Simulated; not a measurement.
Is this LiGaCl4 structure stable?

It was reached by relaxing an invented guess, and it needn't be the stable form of this composition.

Computed with an electronic-structure code, DFT PBE, scalar-relativistic, plane waves, PAW. The final run on the 6-atom cell used 420 eV, a Γ-centred 4×4×4 mesh, 0.02 eV smearing and no spin polarisation.

```
CELL_PARAMETERS angstrom
0.00000 5.32039 5.32039
5.32039 0.00000 5.32039
5.32039 5.32039 0.00000
ATOMIC_POSITIONS crystal
Li 0.25000 0.25000 0.25000
Ga 0.50000 0.50000 0.50000
Cl 0.38062 0.38062 0.85814
Cl 0.85814 0.38062 0.38062
Cl 0.38062 0.38062 0.38062
Cl 0.38062 0.85814 0.38062
```

Formation energies are uncorrected and refer to the elements' standard structures at the same level (Cl₂ as a molecule).

Question: These tests were run: energy against the elements; phonons at Γ. What do they show?

Answer:

| test | result |
| --- | --- |
| energy against the elements | −1.343 eV/atom |
| phonons at Γ | imaginary modes down to 52i cm⁻¹ |

It fails one test: phonons at Γ. So it isn't even a local minimum.

The run for the phonons used a 4×4×4 k mesh.

Wall time of the runs, where recorded: PBE single point (6 atoms), 4.3 s; PBE cell relaxation (2 runs, 6 atoms), 15 to 61 s each; PBE phonon run, 3.3 min. They ran on one thread of Arm Neoverse V1. The times give a sense of scale, and aren't a controlled comparison. The hosts were shared with other jobs. The program was a development build.
